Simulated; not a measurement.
## 6 guesses for Sn4Ge3Te and where they end

Level of theory: DFT PBE, scalar-relativistic, plane waves, PAW. All cells share a 420 eV cutoff and Γ-centred k meshes spaced about 0.3 Å⁻¹ or finer (0.25 for metals, 2π included). No spin polarisation in the final relaxations.

Each guess was relaxed in cell and atoms at zero pressure, within the symmetry of its start. All energies are static (0 K, no zero-point motion). Coordination counts Ge or Te atoms around Sn (for each partner element, those within 1.25 times its shortest distance or 1.15 times the sum of covalent radii, where it is the nearest in units of that sum or under 1.3).

```
guess                            made from  start group  V start (Å³/atom)  end group  V end (Å³/atom)  coordination at the end  gap on mesh (eV)  E over the lowest end (meV/atom)
    1                         Zn3CdS4 type        P-43m               26.4      P-43m             33.7                     Sn 4                 0                                 6
    2  a cell proposed by chemical analogy       P4/mmm               24.4     P4/mmm             26.4                     Sn 6                 0                                15
    3  a cell proposed by chemical analogy        I-42m               24.4          ?                ?                        ?                 ?                                 ?
    4                        Mg4Te3Se type        P-4m2               32.6      P-4m2             33.5                     Sn 4                 0                                23
    5                         BaSr3O4 type        Pm-3m               23.5      Pm-3m             26.5                     Sn 6                 0                                34
    6                         CaCd3O4 type         Cmmm               20.7       Cmmm             26.1                     Sn 6                 0                                 0
```

Guess 3 as it starts:

```
Sn Ge Te
1.0
    -2.90000    2.90000    5.80000
     2.90000   -2.90000    5.80000
     2.90000    2.90000   -5.80000
Sn Ge Te
4 3 1
Cartesian
  1.4500 1.4500 -1.4500
  1.4500 1.4500 4.3500
  -1.4500 1.4500 7.2500
  1.4500 -1.4500 7.2500
  0.0000 0.0000 5.8000
  2.9000 0.0000 2.9000
  0.0000 2.9000 2.9000
  0.0000 0.0000 0.0000
```

Q: Fill in the missing row: what does this guess relax into, and where does it rank?

A: It ends in space group I-42m (No. 121), with a = 6.419 Å, c = 13.098 Å, 33.7 Å³/atom and no gap. It lies 21 meV/atom over the lowest end, within the noise of guess 2 and within the noise of guess 4. Counting Ge or Te atoms around Sn, this end has Sn 4 and the lowest (guess 6) has Sn 6.

```cif
data_structure
_symmetry_space_group_name_H-M 'P 1'
_symmetry_Int_Tables_number 1
_cell_length_a 7.9683
_cell_length_b 7.9683
_cell_length_c 7.9683
_cell_angle_alpha 132.492
_cell_angle_beta 132.492
_cell_angle_gamma 69.453
_cell_volume 269.87
loop_
_atom_site_label
_atom_site_type_symbol
_atom_site_fract_x
_atom_site_fract_y
_atom_site_fract_z
_atom_site_occupancy
Sn1 Sn 0.13668 0.13668 0.54436 1
Sn2 Sn 0.59233 0.59233 0.45564 1
Sn3 Sn 0.86332 0.40767 0.00000 1
Sn4 Sn 0.40767 0.86332 0.00000 1
Ge1 Ge 0.50000 0.50000 0.00000 1
Ge2 Ge 0.25000 0.75000 0.50000 1
Ge3 Ge 0.75000 0.25000 0.50000 1
Te1 Te 0.00000 0.00000 0.00000 1
```

Energies over the elements count from the elements' standard structures at the same level, with no fitted energy shifts. The references include grey tin.

Q: Is the lowest end bound against the elements?

A: No: its formation energy is +0.09 eV/atom. A positive value: parting into the elements would lower its energy.

The k mesh leaves some 4 meV/atom of noise in the energy of each metallic cell. Spin–orbit coupling, which can matter for Te, is left out. The reference form of Te is held partly by dispersion forces, which this level lacks. With atoms moved at random, Cmmm, P-43m and P4/mmm came back. Without a clear test, and held by symmetry: I-42m, P-4m2 and Pm-3m. A lower structure may well exist outside this small set. Some types were kept out of the candidates beforehand, so the set may lack a known form.

Timing: 12 of the runs behind this (PBE cell relaxation; inputs of 8 atoms) took 17 s to 7.1 min of wall time each (median 73 s), on one thread of Intel Xeon 6975P-C (Granite Rapids). Launch command: `dft run input.yaml --threads 1 --pin off --max-ram 2560MiB --backend cpu --events-out ev --progress --plain --runs-dir out`. The hosts were shared, and the program was a development build.
